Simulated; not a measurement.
## Calculated contact hyperfine fields for MnB2H8

Cell: a structure deposited in the COD, its atoms then relaxed with PBE in this cell.

```yaml
crystal:
  lattice:
    - [5.55260, 0.00000, 0.00000]
    - [0.00000, 5.55260, 0.00000]
    - [0.00000, 0.00000, 6.07271]
  atoms:
    - { symbol: Mn, position: [0.00000, 0.00000, 0.50000] }
    - { symbol: Mn, position: [0.50000, 0.50000, 0.00000] }
    - { symbol: B, position: [0.25221, 0.24779, 0.25000] }
    - { symbol: B, position: [0.24779, 0.74779, 0.75000] }
    - { symbol: B, position: [0.74779, 0.75221, 0.25000] }
    - { symbol: B, position: [0.75221, 0.25221, 0.75000] }
    - { symbol: H, position: [0.22100, 0.03094, 0.21993] }
    - { symbol: H, position: [0.03094, 0.77900, 0.78007] }
    - { symbol: H, position: [0.77900, 0.96906, 0.21993] }
    - { symbol: H, position: [0.96906, 0.22100, 0.78007] }
    - { symbol: H, position: [0.27900, 0.53094, 0.71993] }
    - { symbol: H, position: [0.46906, 0.27900, 0.28007] }
    - { symbol: H, position: [0.72100, 0.46906, 0.71993] }
    - { symbol: H, position: [0.53094, 0.72100, 0.28007] }
    - { symbol: H, position: [0.35433, 0.82833, 0.91260] }
    - { symbol: H, position: [0.82833, 0.64567, 0.08740] }
    - { symbol: H, position: [0.64567, 0.17167, 0.91260] }
    - { symbol: H, position: [0.17167, 0.35433, 0.08740] }
    - { symbol: H, position: [0.14567, 0.32833, 0.41260] }
    - { symbol: H, position: [0.67167, 0.14567, 0.58740] }
    - { symbol: H, position: [0.85433, 0.67167, 0.41260] }
    - { symbol: H, position: [0.32833, 0.85433, 0.58740] }
```

Atoms are numbered from 1 in the order listed; like atoms form one site, named after its first atom.

Computed with an electronic-structure code: DFT, PBE, plane waves and PAW, scalar-relativistic, collinear spin, 420 eV cutoff, Γ-centred 5×5×5 k-points, Fermi–Dirac smearing 0.02 eV. Start moments as typed (μB): 5 -5 0 0 0 0 0 0 0 0 0 0 0 0 0 0 0 0 0 0 0 0 by atom.

B_c = (2μ₀/3)μB(ρ↑ − ρ↓), with the spin density averaged over the Thomson radius around the nucleus, 7.77 T per e/Å³, positive along the up direction of the run. The valence column is what the valence and semicore waves of the PAW files give as listed; the rest comes from solving these waves and the inner shells again in each spin's potential.

Task: Give the site moments and the Fermi-contact fields.

Result: The cell's net moment is 0.00 μB. One atom of each set is listed; on Mn, H7 and H15 some atoms of the set carry the same values with the opposite sign.

```csv
site,atom,m (μB),B_c (T),valence column (T),rest (T)
Mn,1,3.90,-31.9,39.3,-71.2
B,3,0.00,0.0,0.0,0.0
H7,7,0.01,0.2,0.2,0.0
H15,15,0.00,-0.1,-0.1,0.0
```

On Mn the field amounts to -8.2 T per μB of the site's moment: core polarisation sets it against the moment.

The magnetic order is the one that the run reached from its start moments, not necessarily the measured one. Semilocal functionals underestimate core polarisation, so for a given moment the contact field on a magnetic ion comes out too small, by up to a factor of two. Orbital and dipolar fields are left out; they are small for half-filled shells and for d³ or d⁸ ions in regular octahedra, but can rival the contact field on other open-shell ions. The positions come from a relaxation that may have had another order of the moments. Fields under about 2 T can be off by more than a tenth. The zeros on B can come from up and down neighbours that cancel in this order.

Run time: the run behind this (22 atoms in its input) took 78 s on one thread of Arm Neoverse V2. Command: `dft run input.yaml --threads 1 --pin off --max-ram 3072MiB --backend cpu --events-out ev --progress --plain --runs-dir out`. The host was shared, so the time is rough. The program was a development build.
